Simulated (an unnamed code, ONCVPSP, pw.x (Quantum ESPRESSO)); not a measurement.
From atom to crystal: ONCV potential for ruthenium

ONCVPSP 4.0.1.1 (patched build) input, shortened (lines: element, Z, core and valence counts, functional; n l f; lmax; l rc ep ncon nbas qcut; lloc lpopt rc5 dvloc0; l nproj debl; icmod fcfact rcfact), PBE, scalar-relativistic:

```
  Ru 44.00    8    2        4      upf
    1    0    2.00
    2    0    2.00
    2    1    6.00
    3    0    2.00
    3    1    6.00
    3    2   10.00
    4    0    2.00
    4    1    6.00
    4    2    7.00
    5    1    1.00
    3
    0    3.25    0.21    4    7    2.20
    1    3.50    0.00    5    8    2.40
    2    2.00    0.00    3    8    7.50
    3    2.85    0.27    4    7    4.20
    4    5    1.45    2.00
    0    1    1.40
    1    2    3.30
    2    2    2.20
    3    3    1.30
    3    3.75    1.10
```

In the s channel the program set the typed energies aside and used 0.050 Ha.

Crystal test: fcc Ru in pw.x 7.5, no spin, 15³ k-points, Fermi–Dirac smearing 0.01 Ry, cutoffs 55/220 Ry. The reference is all-electron LAPW (unnamed code) with the same functional, mesh and smearing; V0 and B0 come from Birch–Murnaghan fits to the pressures at five volumes. Errors are pseudo minus all-electron; Δ is the rms difference of the E(V) curves that follow from these fits, minima aligned, over ±6 % about the mean V0. Mesh and smearing are coarse, so the numbers serve the comparison and aren't converged zero-temperature values; the lattice is a test structure that the element need not adopt.

All-electron: a0 = 3.812 Å (V0 = 13.85 Å³/atom), B0 = 303.1 GPa.

Question: How far does the potential miss the all-electron equation of state?

Answer: mean pressure error (GPa): +19.45. The pressure does not cross zero within the volumes sampled, so no fit is given. The largest radius (3.50 bohr) exceeds half the bond length (2.54 bohr), so the spheres overlap, which is one possible source of error among others. This is a poor potential for the solid. Note: ghosts flagged at negative energy: s at -49.4 eV (a further GHOST(-) flag falls on a real empty level of the atom); GHOST(+) flagged for p at 79.6 eV. A true bound ghost makes a file unfit for plane-wave use.

| V (Å³/atom) | P all-electron (GPa) | P pseudo (GPa) |
| --- | --- | --- |
| 13.123 | 18.67 | 41.82 |
| 13.469 | 9.10 | 30.46 |
| 13.814 | 0.83 | 20.30 |
| 14.159 | -6.32 | 11.25 |
| 14.505 | -12.49 | 3.19 |

Question: At the middle volume, how do free energy and pressure move when the wave cutoff is lowered (ecutrho kept at four times it)?

Answer:

```csv
cutoff (Ry),shift of F (meV/atom),shift of P (GPa)
25,+2742.2,-114.38
33,+385.1,-25.45
44,+22.4,-1.42
```

The run at the middle volume (120 k-points, 10 iterations) took about 23 s on one core of a shared host (Neoverse-N1, 64 threads, 124 GiB, load 59).
